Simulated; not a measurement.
Computed with DFT PBE, scalar-relativistic, plane waves, PAW. All cells share a 420 eV cutoff and Γ-centred k meshes spaced at most about 0.3 Å⁻¹ (about 0.25 or finer for metals, 2π included). No spin polarisation.

All energies are static (0 K, no zero-point motion).

Two forms of Al2Cl were relaxed alike.

A.

```
Al Cl
1.0
     3.06894    0.00000    0.00000
     0.00000    3.06894    0.00000
     0.00000    0.00000   12.79481
Al Cl
4 2
Direct
  0.50000 0.00000 0.77891
  0.00000 0.50000 0.22109
  0.00000 0.50000 0.92638
  0.50000 0.00000 0.07362
  0.00000 0.50000 0.65416
  0.50000 0.00000 0.34584
```

B.

```
Al Cl
1.0
     3.11647    0.00000    0.00000
    -1.55824    2.69895    0.00000
     0.00000    0.00000    6.59875
Al Cl
2 1
Direct
  0.66667 0.33333 0.32586
  0.33333 0.66667 0.67414
  0.00000 0.00000 0.00000
```

Question: Which is lower in energy, and by how much?

Answer: A is lower, by 150 meV/atom. A has space group P4/nmm (No. 129), 20.1 Å³/atom and no gap on its mesh; B has the anti-cadmium iodide type, space group P-3m1 (No. 164), 18.5 Å³/atom and no gap. Counting Cl atoms around Al (those within 1.25 times the shortest such distance or 1.15 times the sum of covalent radii; the shortest distance is added where it is long for a bond; a slash parts the counts of unlike sites), A has Al 1 from 3.5 Å/4 from 2.7 Å and B has Al 3 from 2.8 Å. Both come from invented guesses.

No dispersion correction is applied, so the spacing and binding between layers, chains or molecules are poorly described (P4/nmm), and this can change margins and order among such cells. In P-3m1 an odd number of electrons in the primitive cell allows no gap without spin; a larger cell or a magnetic state could open one. Cells relaxed within their symmetry can be saddle points.
